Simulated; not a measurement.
What a change of settings does to a run on Cd

The cell was built from the hcp type and relaxed in the same program; it needn't be a known or the stable phase. The listed cell was then made from it by scaling, straining or moving an atom.

First run: DFT, PBE, all-electron PAW with datasets made for the crystal, scalar-relativistic.

Command: `dft run input.yaml --threads 1 --pin off --max-ram 2048MiB --backend cpu --events-out ev --progress --plain --runs-dir out` The run took 9.9 s on 1 thread of Intel(R) Xeon(R) 6975P-C (Granite Rapids) (shared host).

```yaml
crystal:
  lattice:
    - [3.0615656364, 0.0, 0.0]
    - [-1.5307828182, 2.6513936165, 0.0]
    - [0.0, 0.0, 5.591779396]
  atoms:
    - { symbol: Cd, position: [0.3333333333, 0.6666666667, 0.25] }
    - { symbol: Cd, position: [0.6666666667, 0.3333333333, 0.7714600741] }
kpoints:
  mp_grid: { grid: [14, 14, 8] }
scf:
  occupations: { method: fermi_dirac, width: 0.05 }
hamiltonian:
  xc: pbe
  pseudopotentials: { kind: all_electron, datasets: crystal }
output:
  forces: true
  stress: true
  eigenvalues: true
  efg: { contact_densities: true }
```

Result: converged; pressure 0.20 GPa; largest force 0.235 eV/Å; no gap on the k mesh; 9 SCF iterations.

The input is then changed:

```diff
@@ -8,5 +8,5 @@
     - { symbol: Cd, position: [0.6666666667, 0.3333333333, 0.7714600741] }
 kpoints:
-  mp_grid: { grid: [14, 14, 8] }
+  mp_grid: { grid: [7, 7, 4] }
 scf:
   occupations: { method: fermi_dirac, width: 0.05 }
```

(1) What does the second run give?

Answers

(1) It converged; energy at zero smearing -25.9 meV/atom from the first run; pressure -0.15 GPa; largest force 0.214 eV/Å; no gap on the k mesh; 9 SCF iterations.
